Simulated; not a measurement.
Computed with DFT PBE, scalar-relativistic, plane waves, PAW. Several structures of P3C from a search were relaxed, and the powder pattern of one of them was computed from 10° to 70° in 2θ (λ = 1.5406 Å).

Cu Kα1 powder pattern (kinematic, no thermal factors).
2θ (°) (relative intensity): 14.03 (5), 16.75 (100), 21.26 (38), 21.57 (26), 21.91 (1), 25.56 (14), 25.82 (16), 28.27 (3), 31.89 (27), 32.52 (37), 33.87 (27), 34.99 (3), 35.58 (3), 35.64 (75), 35.84 (27), 36.82 (6), 42.57 (4), 42.98 (10), 43.13 (2), 43.30 (4), 43.62 (9), 43.95 (2), 44.68 (3), 45.74 (2), 46.36 (7), 47.81 (2), 48.43 (2), 48.58 (2), 49.34 (5), 49.69 (3), 50.08 (9), 51.81 (13), 52.52 (18), 53.09 (27), 53.93 (2), 53.95 (1), 54.50 (5), 54.92 (2), 54.92 (3), 55.80 (11), 55.81 (8), 56.48 (13), 58.48 (10), 60.07 (2), 60.98 (16), 61.29 (3), 62.00 (3), 62.58 (7), 62.95 (1), 63.08 (2), 64.61 (3), 67.20 (6), 67.34 (1), 68.17 (4), 68.30 (2), 68.53 (4), 69.32 (4), 69.52 (5), 69.69 (2), 69.95 (3)

Question: Which structure gives it?
1.

Space group R-3m:H (No. 166). a = 6.265 Å, b = 6.265 Å, c = 10.887 Å, α = 90.00°, β = 90.00°, γ = 120.00°
| atom | site | symmetry | x | y | z |
| --- | --- | --- | --- | --- | --- |
| P | 18h | .m | 0.1591 | 0.8409 | 0.1067 |
| C | 6c | 3m | 0.3333 | 0.6667 | 0.8137 |

2.

Space group C2/m (No. 12). a = 10.612 Å, b = 6.137 Å, c = 5.871 Å, α = 90.00°, β = 106.91°, γ = 90.00°
```json
{"atom": "P", "site": "4i", "symmetry": "m", "x": "0.6001", "y": "0.0000", "z": "0.1236"}
{"atom": "P", "site": "8j", "symmetry": "1", "x": "0.3594", "y": "0.7478", "z": "0.1125"}
{"atom": "C", "site": "4i", "symmetry": "m", "x": "0.0614", "y": "0.0000", "z": "0.9784"}
```

3.

Space group P2/m (No. 10). a = 4.507 Å, b = 6.308 Å, c = 5.709 Å, α = 90.00°, β = 112.11°, γ = 90.00°
| atom | site | symmetry | x | y | z |
| --- | --- | --- | --- | --- | --- |
| P | 2n | m | 0.8375 | 0.5000 | 0.8028 |
| P | 4o | 1 | 0.5403 | 0.7784 | 0.8124 |
| C | 2m | m | 0.1614 | 0.0000 | 0.0676 |

4.

Space group P-3m1 (No. 164). a = 6.231 Å, b = 6.231 Å, c = 4.055 Å, α = 90.00°, β = 90.00°, γ = 120.00°
```
atom  site  symmetry       x       y       z
   P    6i       .m. 0.1712  0.3424  0.8343
   C    2d       3m. 0.3333  0.6667  0.9196
```

Answer: 3. Its strongest line, at 2θ = 16.75°, has d = λ/(2 sin θ) = 5.289 Å and is the (0 0 1) reflection of the conventional P2/m cell with a = 4.507 Å, b = 6.308 Å, c = 5.709 Å, β = 112.1°. The others have their strongest lines at 15.8° (C2/m); 37.0° (R-3m); 40.1° (P-3m1). In energy it is the lowest of those shown.

These are computed cells and needn't be stable.

Cost: 4 of the runs behind this (PBE cell relaxation; inputs of 8 atoms) needed 41 to 90 s of wall time each, on one thread of Intel Xeon Platinum 8259CL (Skylake/Cascade Lake). Launch command: `dft run input.yaml --threads 1 --pin off --max-ram 2560MiB --backend cpu --events-out ev --progress --plain --runs-dir out`. The hosts were shared, and the program was a development build.
